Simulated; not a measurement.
**33S NMR of the central transition in H₄SO₅**

Cell: a computed structure from the Materials Project (it need not be an observed phase) whose atoms were relaxed with PBE, the cell held.

```cif
data_H4SO5
_symmetry_space_group_name_H-M 'P2_1/c'
_symmetry_Int_Tables_number 14
_cell_length_a 7.0994
_cell_length_b 6.9426
_cell_length_c 8.0186
_cell_angle_alpha 90.000
_cell_angle_beta 107.327
_cell_angle_gamma 90.000
loop_
_atom_site_label
_atom_site_type_symbol
_atom_site_symmetry_multiplicity
_atom_site_Wyckoff_symbol
_atom_site_fract_x
_atom_site_fract_y
_atom_site_fract_z
H1 H 4 e 0.7719 0.3352 0.7040
H5 H 4 e 0.2763 0.8825 0.2245
H7 H 4 e 0.5921 0.1962 0.5815
H11 H 4 e 0.8986 0.8186 0.3907
S S 4 e 0.7496 0.6545 0.5399
O21 O 4 e 0.6595 0.5114 0.4055
O22 O 4 e 0.9387 0.7583 0.0042
O25 O 4 e 0.7310 0.3026 0.1710
O31 O 4 e 0.6153 0.8146 0.5426
O35 O 4 e 0.8312 0.5618 0.7141
```

One atom of each set is listed.

The numbers come from a DFT calculation (r2SCAN, plane waves and PAW, scalar-relativistic, 500 eV cutoff, Γ-centred 4×4×3 k-points, Fermi–Dirac smearing 0.02 eV).

33S has I = 3/2 and Q = -69.40 mb (Pyykkö 2018); at 21.1 T its Larmor frequency is ν₀ = 69.0 MHz. Only the quadrupole interaction is simulated: positions count from each site's isotropic chemical shift, and J coupling is left out, as are shift anisotropy and dipolar coupling, which fast spinning averages.

Simulated pattern of one S site (fast magic-angle spinning, Gaussian broadening 1 kHz):

(offset (kHz), height): (-40.90, 0), (-39.59, 1), (-38.27, 8), (-36.96, 8), (-35.65, 9), (-34.33, 9), (-33.02, 9), (-31.70, 9), (-30.39, 10), (-29.07, 14), (-27.76, 34), (-26.44, 40), (-25.13, 45), (-23.81, 55), (-22.50, 88), (-21.18, 92), (-19.87, 71), (-18.56, 65), (-17.24, 63), (-15.93, 62), (-14.61, 63), (-13.30, 67), (-11.98, 74), (-10.67, 92), (-9.35, 100), (-8.04, 75), (-6.72, 64), (-5.41, 57), (-4.10, 53), (-2.78, 37), (-1.47, 2), (-0.15, 0)

(1) Which |C_Q| and η does the pattern imply?

Answers

(1) The pattern spans 36.7 kHz before broadening and its centre of gravity is at -15.9 kHz, which fixes P_Q; the places of the horns and steps fix η. That gives P_Q = 6.63 MHz, |C_Q| = 6.51 MHz and η = 0.34. The sign of C_Q can't be read from the pattern.

The largest force is 0.7 eV/Å, so the atoms aren't at the calculated equilibrium and relaxing them would move these values.

The run behind this (40 atoms in its input) took 4.1 min (wall time) on one thread of Arm Neoverse V1. Command: `dft run input.yaml --threads 1 --pin off --max-ram 3072MiB --backend cpu --events-out ev --progress --plain --runs-dir out`. The host was shared, and the program was a development build.
